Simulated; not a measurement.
Computed with DFT PBE, scalar-relativistic, plane waves, PAW. Settings: cutoff 420 eV, Γ-centred meshes spaced at most about 0.3 Å⁻¹, and about 0.25 Å⁻¹ or finer for metals (2π included), Gaussian smearing. No spin polarisation.

These are static total energies at zero pressure.

Compare these two cells of Be₂Cd₂S, each relaxed at this level.

A. Space group I4/mmm (No. 139), tetragonal, a = 5.674 Å, c = 5.893 Å. Be is surrounded by 1 S at 1.94 Å, 1 Be at 2.01 Å, 4 Cd at 3.01 Å and 4 Cd at 3.44 Å; Cd has 2 S at 2.84 Å, 2 Cd at 2.95 Å, 4 Be at 3.01 Å and 4 Be at 3.44 Å; S is surrounded by 2 Be at 1.94 Å and 4 Cd at 2.84 Å.

B. Space group P4mm (No. 99), tetragonal, a = 3.379 Å, c = 7.819 Å. Around Be lie 2 S at 2.11 Å, 4 Be at 2.39 Å and 2 Cd at 2.56 Å; Cd on its first site has 4 Be at 2.56 Å, 4 Cd at 2.96 Å and 4 Cd at 3.38 Å; Cd on its second site is surrounded by 1 S at 2.88 Å, 4 Cd at 2.96 Å and 4 Cd at 3.38 Å; S has 4 Be at 2.11 Å and 1 Cd at 2.88 Å.

Question: Which is lower in energy, and by how much?

Answer: B is lower, by 0.32 eV/atom. A has space group I4/mmm (No. 139), 19.0 Å³/atom and no gap on its mesh; B has space group P4mm (No. 99), 17.9 Å³/atom and no gap. Counting Be or Cd atoms around S (for each partner element, those within 1.25 times its shortest distance or 1.15 times the sum of covalent radii, where it is the nearest in units of that sum or under 1.3; a plus sign parts groups by distance over the sum of covalent radii), A has S 2+4 and B has S 5. The denser one is the lower, and pressure would at first widen the difference. Origin: A, invented; B, invented, then shaken at random and relaxed again.

Cells relaxed within their symmetry can be saddle points.
